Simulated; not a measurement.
Theory: DFT PBE, scalar-relativistic, plane waves, PAW. All cells share a 420 eV cutoff and Γ-centred k meshes spaced about 0.3 Å⁻¹ or finer (0.25 for metals, 2π included). No spin polarisation.

These are static total energies at zero pressure.

Compare these two cells of Sn5Ge2Se, each relaxed at this level.

A. Space group I4/mcm (No. 140), tetragonal, a = 8.209 Å, c = 11.989 Å. Around Sn on a site of symmetry 4/m lie 2 Se at 3.00 Å, 4 Ge at 3.13 Å and 8 Sn at 3.61 Å; Sn on a site of symmetry m has 3 Ge at 2.96–3.02 Å, 2 Se at 3.36 Å and 7 Sn at 3.40–3.61 Å; Ge is surrounded by 8 Sn at 2.96–3.13 Å and 1 Ge at 3.47 Å; Se has 2 Sn at 3.00 Å and 8 Sn at 3.36 Å.

B. Space group I4/mmm (No. 139), tetragonal, a = 5.502 Å, c = 13.156 Å. Around Sn on a site of symmetry 2mm lie 4 Ge at 3.13–3.25 Å, 2 Se at 3.22 Å, 4 Sn at 3.22–3.35 Å and 4 Sn at 3.89 Å; Sn on a site of symmetry 4/mmm has 8 Sn at 3.22 Å, 2 Ge at 3.41 Å and 4 Se at 3.89 Å; around Ge lie 9 Sn at 3.13–3.41 Å, 1 Se at 3.17 Å and 4 Ge at 3.90 Å; Se has 2 Ge at 3.17 Å, 8 Sn at 3.22 Å and 4 Sn at 3.89 Å.

Question: Which would you expect to be lower, and how large is the difference?

Answer: A is lower, by 77 meV/atom. A has space group I4/mcm (No. 140), 25.2 Å³/atom and no gap on its mesh; B has space group I4/mmm (No. 139), 24.9 Å³/atom and no gap. Counting Ge or Se atoms around Sn (for each partner element, those within 1.25 times its shortest distance or 1.15 times the sum of covalent radii, where it is the nearest in units of that sum or under 1.3; the shortest distance is added where it exceeds 1.18 times the sum of covalent radii; a slash parts the counts of unlike sites), A has Sn 5/6 and B has Sn 2 from 3.4 Å/6 from 3.1 Å. Even the lower one lies +0.05 eV/atom against the reference forms of the elements (uncorrected), so neither is stable at this level. Both come from trial cells of a structure search, whose lowest cell (R-3m, 26.4 Å³/atom) lies 40 meV/atom below the lower of the two.

Cells relaxed within their symmetry can be saddle points. Some structure types and database cells were kept out of the candidates from the start, so a known form may be missing.

Run times: 3 of the runs behind this (PBE cell relaxation; inputs of 8 to 16 atoms) took 3.9 to 13 min of wall time each, on one thread of Intel Xeon 6975P-C (Granite Rapids). Launch command: `dft run input.yaml --threads 1 --pin off --max-ram 2560MiB --backend cpu --events-out ev --progress --plain --runs-dir out`. The hosts were shared, so the times are rough. The program was a development build.
